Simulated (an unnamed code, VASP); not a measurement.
**ZrN: VASP beside the unnamed code**

```xyz
2
Lattice="3.1574 0.0000 0.0000 -1.5787 2.7344 0.0000 0.0000 0.0000 2.9380" Properties=species:S:1:pos:R:3 pbc="T T T"
Zr    1.5787    0.9115    0.0000
N     0.0000    1.8229    1.4690
```

Change from the starting cell: volume scaled by 1.02.

Alike in both runs: task single point; functional PBE; k mesh 10 × 10 × 9; occupations fermi-dirac, width 0.05 eV; no spin polarisation.

```csv
,VASP,unnamed code
version,VASP 6.6.1,unnamed code
potentials or method,"VASP PAW PBE potentials, release 64 (Zr_sv, N)",unnamed-code PAW
plane-wave cutoff (eV),520,420
valence electrons in the cell,17,17
```

The unnamed code gave:

```
gap on the k mesh at the Fermi level (eV)       : none
pressure (GPa)                                  : -4.2
largest component of the traceless stress (GPa) : 1.01
```

Q: Estimate VASP's values.

A: gap on the k mesh at the Fermi level (eV): none; pressure (GPa): -4.0; largest component of the traceless stress (GPa): 0.97.

A gap of «none» marks a metal or a gap that the smearing closes. The functional is the same, so the differences come from potentials, cutoffs and numerics.

Caveats: the pressure holds a Pulay correction of +0.4 GPa for the finite cutoff (unnamed code).

Run times:

- unnamed code: 1.4 s of wall time on 1 thread of an Intel Xeon at 2.3 GHz, started by `dft run input.yaml --threads 1 --pin off --max-ram 3584MiB --backend cpu --events-out ev --progress --plain --runs-dir out`.

Each time is that of a single run on a shared host, so it is rough. A run may also have computed things that aren't shown. The unnamed code was a development build. These times show the scale of the cost.
